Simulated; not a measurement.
A trial cell of Mg3ZnS4, before relaxation:

```cif
data_structure
_symmetry_space_group_name_H-M 'P-4m2'
_symmetry_Int_Tables_number 115
_cell_length_a 3.8395
_cell_length_b 3.8395
_cell_length_c 10.8596
_cell_angle_alpha 90.000
_cell_angle_beta 90.000
_cell_angle_gamma 90.000
_cell_volume 160.09
loop_
_atom_site_label
_atom_site_type_symbol
_atom_site_symmetry_multiplicity
_atom_site_Wyckoff_symbol
_atom_site_fract_x
_atom_site_fract_y
_atom_site_fract_z
_atom_site_occupancy
Mg1 Mg 1 a 0.00000 0.00000 0.00000 1
Mg2 Mg 2 f 0.50000 0.50000 0.25000 1
Zn1 Zn 1 d 0.00000 0.00000 0.50000 1
S1 S 2 g 0.50000 0.00000 0.62500 1
S2 S 2 g 0.00000 0.50000 0.87500 1
```

All numbers below come from an electronic-structure code, DFT PBE, scalar-relativistic, plane waves, PAW. Cutoff 420 eV, Gaussian smearing, Γ-centred meshes. Cell and atoms relax first on a coarse mesh and then on a converged one. In between, the cell is made exact in the group found at 0.06 Å. The steps can't lower the symmetry of their start. No spin polarisation.

A guess keeps its type if space group and coordination stay and the shape of the cell changes little (axis ratios within about 15 %, angles within 6°); the volume may change.

**Question.** Will the relaxed cell still be of the starting type?

**Answer.** It keeps its type. The symmetry stays P-4m2 (No. 115). The volume per atom grows by 11.8 %, from 20.0 to 22.4 Å³. The shortest distance goes from 2.35 Å (Mg–S and Zn–S) to 2.38 Å (Zn–S). The ratio c/a of the conventional cell changes by a factor of 1.00. Counting neighbours within 15 % of an atom's shortest distance, the start has Mg 4, S 4, Zn 4 and the end Mg 4, S 4, Zn 4.

The last run used a 6×6×2 mesh (in the run's order of axes) for its 8-atom cell and Gaussian smearing of 0.02 eV. A later test with randomly moved atoms came back to the same energy, though modes that don't fit the test's cell weren't probed.

Wall-clock times with 8 atoms in the input, where recorded: PBE single point, 11 s; PBE cell relaxation (2 runs), 67 to 71 s each. They ran on one thread of Intel Xeon at 2.5 GHz (Skylake/Cascade Lake). Launch command: `dft run input.yaml --threads 1 --pin off --max-ram 2560MiB --backend cpu --events-out ev --progress --plain --runs-dir out`. Each time covers all that its run computed. The hosts were shared with other jobs. The program was a development build.
